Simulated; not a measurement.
## What settings do to one calculation: perovskite alloy of KMgF3 and KZnF3 (3 of 4 Mg sites exchanged), 20 atoms with displaced atoms

unnamed code (PAW, plane waves), atoms fixed. The base input:

```yaml
crystal:
  lattice:
    - [8.066712, 0.000000, 0.000000]
    - [0.000000, 8.066712, 0.000000]
    - [0.000000, 0.000000, 4.033356]
  atoms:
    - { symbol: K, position: [0.024563, 0.012352, 0.014033] }
    - { symbol: K, position: [0.988993, 0.527002, 0.978765] }
    - { symbol: K, position: [0.521872, 0.994158, 0.007263] }
    - { symbol: K, position: [0.493761, 0.504705, 0.011721] }
    - { symbol: Zn, position: [0.257986, 0.227221, 0.480748] }
    - { symbol: Zn, position: [0.247654, 0.756021, 0.560683] }
    - { symbol: Zn, position: [0.763672, 0.252687, 0.497575] }
    - { symbol: Mg, position: [0.742141, 0.748683, 0.501066] }
    - { symbol: F, position: [0.252909, 0.257677, 0.984410] }
    - { symbol: F, position: [0.248727, 0.756121, 0.989985] }
    - { symbol: F, position: [0.747555, 0.241479, 0.995324] }
    - { symbol: F, position: [0.758010, 0.755720, 0.003791] }
    - { symbol: F, position: [0.012435, 0.241831, 0.532520] }
    - { symbol: F, position: [0.014290, 0.757629, 0.536338] }
    - { symbol: F, position: [0.503507, 0.232625, 0.495114] }
    - { symbol: F, position: [0.496629, 0.733360, 0.490572] }
    - { symbol: F, position: [0.262501, 0.002562, 0.518447] }
    - { symbol: F, position: [0.240549, 0.509981, 0.463895] }
    - { symbol: F, position: [0.751074, 0.009084, 0.473871] }
    - { symbol: F, position: [0.751309, 0.482713, 0.511723] }
kpoints:
  mp_grid: { grid: [2, 2, 2], shift: [0.5, 0.5, 0.5] }
hamiltonian:
  xc: pbesol
scf:
  occupations: { method: fermi_dirac, width: 0.01 }
output:
  forces: true
  eigenvalues: true
  stress: true
  populations: true
```

Command:

```sh
dft run in.yaml --threads 8 --pin off --max-ram 13300MiB --runs-dir r --events-out ev --progress --plain
```

It converged in 8 iterations and 1.1 s of wall time on 8 threads of an EPYC 9R45 processor, on a host shared with other runs; peak host memory 0.85 GiB; largest force component 3.79 eV/Å, pressure 3.37 GPa. The cutoff was the default, 420 eV. The base isn't a converged reference: it has few k points, and its atoms are unrelaxed. Each run below changes the keys shown and caps the iterations.

```
run                                                              changed         ending  iterations  free energy less the base (meV per atom)  rms change of forces (eV/Å)  change of pressure (GPa)  wall time (s, shared host)
  1                                                          max_iter 60      converged           8                                       0.0                        0.000                      0.00                     0.9 CPU
  2                                         ecutwfc 120 eV, max_iter 100      converged          12                                   54862.2                        3.401                    -58.86                     0.5 CPU
  3  ecutrho_ratio 8, max_iter 90, k points the single k point (½, ½, ½)      converged           9                                       4.8                        0.382                      1.00                     0.5 CPU
  4                                                           max_iter 6  not converged           –                                         –                            –                         –                           –
  5    mixing beta 0.01, max_iter 70, k points a 2×2×1 mesh centred on Γ      converged          11                                      -4.5                        0.379                     -1.05                     0.7 CPU
  6                                               xc revpbe, max_iter 90      converged           9                                other zero                        0.195                      7.60                     1.3 CPU
  7                                                           max_iter 4  not converged           –                                         –                            –                         –                           –
  8              xc_grid 2 (2 is the default), width 0.5 eV, max_iter 90      converged           8                                      -0.5                        0.002                      0.03                       1 CPU
  9                                        mixing beta 0.6, max_iter 100      converged           8                                       0.0                        0.000                      0.00                     0.9 CPU
 10                                                          max_iter 90      converged           8                                       0.0                        0.000                      0.00                     0.9 CPU
```

«Other zero»: another functional, charge or dispersion term moves the zero of energy, so the difference says nothing of accuracy.

Task: Which changes leave the result alone, and which of the same physical model moves the forces most?

Result: The forces move by under 0.002 eV/Å in runs 1, 9, 10. Run 2 (ecutwfc 120 eV, max_iter 100) moves them most among the runs with the same functional, charge and dispersion term, by 3.401 eV/Å.

Task: Why did some runs give no result?

Result: - run 4: did not converge after 6 iterations: dr2 = 6.09e-6 (threshold 1.00e-7), under the density mixer `msr1`, which `scf.mixing.algorithm: auto` chose by the deck's other keys (type `scf.mixing.algorithm: msr1` to keep it);
- run 7: did not converge after 4 iterations: dr2 = 5.66e-4 (threshold 1.00e-7), under the density mixer `msr1`, which `scf.mixing.algorithm: auto` chose by the deck's other keys (type `scf.mixing.algorithm: msr1` to keep it);
